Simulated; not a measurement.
Method: DFT PBE, scalar-relativistic, plane waves, PAW. Settings: cutoff 420 eV, Γ-centred meshes spaced at most about 0.3 Å⁻¹, and about 0.25 Å⁻¹ or finer for metals (2π included), Gaussian smearing. Spin is collinear in cells that carry moments; the others ran without spin or lost their moments.

These are static total energies at zero pressure.

**Question.** Which of these relaxed structures of Nb₂SnTe₃ is the lowest in energy?
A.
(no moments)
```
CELL_PARAMETERS angstrom
2.75233 -5.69795 0.00000
2.75233 5.69795 0.00000
0.00000 0.00000 4.98137
ATOMIC_POSITIONS crystal
Nb 0.00000 0.50000 0.50000
Nb 0.50000 0.00000 0.50000
Sn 0.50000 0.50000 0.00000
Te 0.17896 0.82105 0.00000
Te 0.82105 0.17896 0.00000
Te 0.00000 0.00000 0.50000
```

B.
(no moments)
```
CELL_PARAMETERS angstrom
4.45186 0.00000 0.00000
0.00000 4.45186 0.00000
0.00000 0.00000 7.57138
ATOMIC_POSITIONS crystal
Nb 0.50000 0.50000 0.76526
Nb 0.00000 0.00000 0.23219
Sn 0.00000 0.00000 0.62227
Te 0.50000 0.00000 0.99770
Te 0.00000 0.50000 0.99770
Te 0.50000 0.50000 0.38488
```

C.
(no moments)
```
CELL_PARAMETERS angstrom
4.85603 0.00000 0.00000
-2.42802 4.20545 0.00000
0.00000 0.00000 11.75589
ATOMIC_POSITIONS crystal
Nb 0.33333 0.66667 0.50000
Nb 0.66667 0.33333 0.50000
Sn 0.00000 0.00000 0.00000
Te 0.00000 0.00000 0.77568
Te 0.00000 0.00000 0.22432
Te 0.00000 0.00000 0.50000
```

D.
(parallel moments up to 0.7 μB)
```
CELL_PARAMETERS angstrom
4.26080 0.00000 0.00000
0.00000 4.26080 0.00000
0.00000 0.00000 8.00170
ATOMIC_POSITIONS crystal
Nb 0.00000 0.50000 0.74710
Nb 0.50000 0.00000 0.25290
Sn 0.00000 0.00000 0.00000
Te 0.50000 0.50000 0.00000
Te 0.00000 0.50000 0.37350
Te 0.50000 0.00000 0.62650
```

E.
(no moments)
```
CELL_PARAMETERS angstrom
7.67248 0.00000 0.00000
-3.83624 6.64456 0.00000
0.00000 0.00000 3.42146
ATOMIC_POSITIONS crystal
Nb 0.33333 0.66667 0.00000
Nb 0.66667 0.33333 0.00000
Sn 0.00000 0.00000 0.00000
Te 0.50000 0.00000 0.50000
Te 0.50000 0.50000 0.50000
Te 0.00000 0.50000 0.50000
```

**Answer.** D. The next of these, B, lies 68 meV/atom higher. Forms: D P-4m2; B P4mm; E P6/mmm; A Cmmm; C P6/mmm. Counting Te atoms around Nb and Sn (those within 1.25 times the shortest such distance or 1.15 times the sum of covalent radii, 1.27 where that leaves under three; a plus sign parts nearer from farther groups; the shortest distance is added where it exceeds 1.18 times the sum of covalent radii; a slash parts the counts of unlike sites): D has Nb 7, Sn 4+4; B has Nb 5/4+4, Sn 8 from 3.6 Å; E has Nb 6, Sn 12 from 4.2 Å; A has Nb 6, Sn 10 from 3.4 Å; C has Nb 3, Sn 2. All come from invented guesses. Even the lowest of the cells shown lies +0.06 eV/atom against the elements.

These runs have no spin–orbit coupling, which can matter for Te. The magnetic state reached may not be the lowest. Cells relaxed within their symmetry can be saddle points. Some candidate types were left out of the draw beforehand, so a known form may be missing.
